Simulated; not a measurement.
# MgS and its competing phases

The calculation used an electronic-structure code, DFT PBE, scalar-relativistic, plane waves, PAW. Settings: cutoff 420 eV, Γ-centred meshes spaced at most about 0.3 Å⁻¹ (2π included), Gaussian smearing. No spin polarisation.

Energies over the elements count from the elements' standard structures at the same level, with no fitted energy shifts.

All energies are static (0 K, no zero-point motion). The reference form of S is held partly by dispersion forces, which this level lacks.

The competitors are the elements and 3 reference phases of this chemical system (from databases or known types: MgS, MgS2, MgS3), relaxed at the same level; other known phases may be missing.

The candidate was reached from: 4-connected net, two elements alternating.

```cif
data_structure
_symmetry_space_group_name_H-M 'P6_3mc'
_symmetry_Int_Tables_number 186
_cell_length_a 4.0405
_cell_length_b 4.0405
_cell_length_c 13.0800
_cell_angle_alpha 90.000
_cell_angle_beta 90.000
_cell_angle_gamma 120.000
_cell_volume 184.93
loop_
_atom_site_label
_atom_site_type_symbol
_atom_site_symmetry_multiplicity
_atom_site_Wyckoff_symbol
_atom_site_fract_x
_atom_site_fract_y
_atom_site_fract_z
_atom_site_occupancy
Mg1 Mg 2 a 0.00000 0.00000 0.09486 1
Mg2 Mg 2 b 0.33333 0.66667 0.34395 1
S1 S 2 a 0.00000 0.00000 0.40573 1
S2 S 2 b 0.33333 0.66667 0.15546 1
```

Question: Is it stable, and against what?

Answer: Not the lowest form: another structure of the same formula lies lower. Its formation energy is -1.434 eV/atom. The lowest competing phase at this composition is this:

```csv
phase,space group,source,share of atoms,ΔE_f (eV/atom)
MgS,Fm-3m (No. 225),textbook type,1.0000,-1.444
```

The candidate lies 10 meV/atom above this phase. The candidate matches no cell in the subsets of the Crystallography Open Database and the Materials Project at hand. Such a margin is small enough for a metastable phase. Checks: no imaginary mode on a 2×2×1 q mesh.
